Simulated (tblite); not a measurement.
## ZnCdSe2: one setting at a time in tblite

Simulated with tblite 0.8.0. This is a test of settings. The cell was built from a prototype and was relaxed with r2SCAN in plane waves (unnamed code). It may be hypothetical. All runs are without spin polarisation.

Space group P-4m2 (No. 115), tetragonal; a = 4.151 Å, c = 5.955 Å in the conventional setting, 25.65 Å³ an atom. Around Zn lie 4 Se at 2.47 Å; around Se lie 2 Zn at 2.47 Å and 2 Cd at 2.64 Å; around Cd lie 4 Se at 2.64 Å.

The base run uses GFN2-xTB on a cluster of 32 atoms.

```python
import json
from ase import Atoms
from ase.build import make_supercell
from ase.units import Bohr, GPa, Hartree
from tblite.interface import Calculator

atoms = Atoms(['Zn', 'Se', 'Cd', 'Se'],
              cell=[[4.15060208, 0.0, 0.0], [0.0, 4.15060208, 0.0], [0.0, 0.0, 5.9547743]],
              scaled_positions=[[0.0, 0.0, 0.0], [0.0, 0.5, 0.22620459], [0.5, 0.5, 0.5], [0.5, 0.0, 0.77379541]],
              pbc=True)
cluster = make_supercell(atoms, [[2, 0, 0], [0, 2, 0], [0, 0, 2]])
calc = Calculator('GFN2-xTB', cluster.numbers, cluster.positions / Bohr, lattice=cluster.cell[:] / Bohr, periodic=cluster.pbc)
calc.set('temperature', 0.02 / Hartree)
calc.set('max-iter', 150)
res = calc.singlepoint()
levels = res.get('orbital-energies') * Hartree
nv = round(res.get('orbital-occupations').sum() / 2)
cells = len(cluster) // len(atoms)
out = {'energy_per_cell': res.get('energy') * Hartree / cells, 'homo': levels[nv - 1], 'lumo': levels[nv],
       'stress': (-res.get('virial') * Hartree / cluster.get_volume() / GPa).tolist(), 'charges': res.get('charges')[:len(atoms)].tolist(), 'electrons': 2 * nv / cells}
json.dump(out, open('results.json', 'w'))
for key, value in out.items():
    print(key, value)
```

Command: `python run.py`. It took 3.7 s on 1 thread of Arm Neoverse N1, with other jobs on the host, peak memory 0.095 GiB.

It converged with a gap of 2.90 eV and a pressure of 3.23 GPa (positive in compression). xTB was fitted to molecules, so gaps, charges and pressures of solids can be far off.

Each further run moved one setting: accuracy (scale of the thresholds); temperature (electronic temperature in eV); method (Hamiltonian); max-iter (limit on cycles); cluster (size of the cluster in conventional cells). Changes are from the base run, which isn't itself converged in every setting; energies of another Hamiltonian, functional, basis or charge aren't compared, and those at a high electronic temperature are mostly its entropy term.

```json
{"setting": "accuracy = 0.01", "how it ended": "converged", "gap change (eV)": "0.00", "energy change (meV/atom)": "0.0", "pressure change (GPa)": "0.00", "time (s)": "3.8"}
{"setting": "temperature = 0.1", "how it ended": "converged", "gap change (eV)": "0.00", "energy change (meV/atom)": "0.0", "pressure change (GPa)": "0.00", "time (s)": "3.7"}
{"setting": "method = IPEA1-xTB", "how it ended": "converged", "gap change (eV)": "-1.73", "energy change (meV/atom)": "–", "pressure change (GPa)": "-5.58", "time (s)": "2"}
{"setting": "max-iter = 2 (poor on purpose)", "how it ended": "not converged", "gap change (eV)": "–", "energy change (meV/atom)": "–", "pressure change (GPa)": "–", "time (s)": "3.6"}
{"setting": "cluster = 1x1x1 (poor on purpose)", "how it ended": "converged", "gap change (eV)": "-1.51", "energy change (meV/atom)": "1947.3", "pressure change (GPa)": "3.57", "time (s)": "1.4"}
{"setting": "cluster = 3x3x3", "how it ended": "converged", "gap change (eV)": "0.15", "energy change (meV/atom)": "-124.1", "pressure change (GPa)": "-0.36", "time (s)": "13"}
```

accuracy = 0.01 changes nothing that matters here. temperature = 0.1 changes nothing that matters here. With max-iter = 2 the cycle ended unconverged.

The end of the log, shortened, for max-iter = 2:

```
------------------------------------------------------------
  cycle        total energy    energy error   density error
------------------------------------------------------------
      1     -54.20394579180  -5.4322289E+01   6.3098322E-01
      2     -55.71411637559  -1.5101706E+00   5.6891247E-01
------------------------------------------------------------
 total:                                   2.522 sec
tblite.exceptions.TBLiteRuntimeError: SCF not converged in 2 cycles
```

Spin-orbit coupling is left out.
